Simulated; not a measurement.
# What settings do to one calculation: Sn started on a Mg site in spinel MgGa2O4, 14 atoms, charge +2

unnamed code (PAW, plane waves), atoms fixed. The base input:

```yaml
crystal:
  lattice:
    - [0.000000, 4.179984, 4.179984]
    - [4.179984, 0.000000, 4.179984]
    - [4.179984, 4.179984, 0.000000]
  atoms:
    - { symbol: Sn, position: [0.121188, 0.129035, 0.118586] }
    - { symbol: Mg, position: [0.885792, 0.885729, 0.869227] }
    - { symbol: Ga, position: [0.504838, 0.490017, 0.509060] }
    - { symbol: Ga, position: [0.497935, 0.503883, 0.996054] }
    - { symbol: Ga, position: [0.492449, 0.002583, 0.498874] }
    - { symbol: Ga, position: [0.996160, 0.486674, 0.496730] }
    - { symbol: O, position: [0.262810, 0.260756, 0.255650] }
    - { symbol: O, position: [0.258319, 0.266706, 0.731730] }
    - { symbol: O, position: [0.273332, 0.716418, 0.250395] }
    - { symbol: O, position: [0.713461, 0.256561, 0.268922] }
    - { symbol: O, position: [0.733434, 0.741159, 0.293086] }
    - { symbol: O, position: [0.737093, 0.748782, 0.749980] }
    - { symbol: O, position: [0.747835, 0.292038, 0.726490] }
    - { symbol: O, position: [0.283079, 0.745743, 0.729475] }
kpoints:
  mp_grid: { grid: [2, 2, 2], shift: [0.5, 0.5, 0.5] }
hamiltonian:
  xc: pbesol
total_charge: 2
scf:
  occupations: { method: fermi_dirac, width: 0.01 }
output:
  forces: true
  eigenvalues: true
  populations: true
  charged_corrections: { epsilon: 9.5 }
```

Command:

```sh
dft run in.yaml --threads 8 --pin off --max-ram 13300MiB --runs-dir r --events-out ev --progress --plain
```

It converged in 10 iterations and 1 s of wall time on 8 threads of an EPYC 9R45 processor, on a host shared with other runs; peak host memory 0.59 GiB; largest force component 2.62 eV/Å. The cutoff was the default, 420 eV. The base isn't a converged reference: it has few k points, and its atoms are unrelaxed. Each run below changes the keys shown and caps the iterations.

```csv
run,changed,ending,iterations,free energy less the base (meV per atom),rms change of forces (eV/Å),change of pressure (GPa),"wall time (s, shared host)"
1,"width 1.0 eV, max_iter 60",converged,12,-125.4,0.740,–,1.1 CPU
2,"max_iter 60, k points a 1×1×2 mesh centred on Γ",converged,10,331.2,0.356,–,0.6 CPU
3,"dispersion d3bjatm, dr2_threshold 0.001, max_iter 60",converged,6,other zero,0.002,–,1.1 CPU
4,"xc_grid 2 (2 is the default), max_iter 70",converged,10,0.0,0.000,–,0.9 CPU
5,"n_extra_bands 0, max_iter 70",refused,–,–,–,–,–
6,"occupations gaussian, width 1.0 eV, max_iter 70",converged,10,-3.4,0.110,–,1.1 CPU
```

«Other zero»: another functional, charge or dispersion term moves the zero of energy, so the difference says nothing of accuracy.

Which changes leave the result alone, and which of the same physical model moves the forces most?

The forces move by under 0.002 eV/Å in run 4. Run 1 (width 1.0 eV, max_iter 60) moves them most among the runs with the same functional, charge and dispersion term, by 0.740 eV/Å.

Why did some runs give no result?

- run 5: inconsistent input (scf.n_extra_bands, scf.occupations.method): n_bands = 61 leaves no empty band above the 61 bands per channel that the deck's 122 electrons occupy, and the occupations search for the Fermi level (a smearing at a finite width, or …
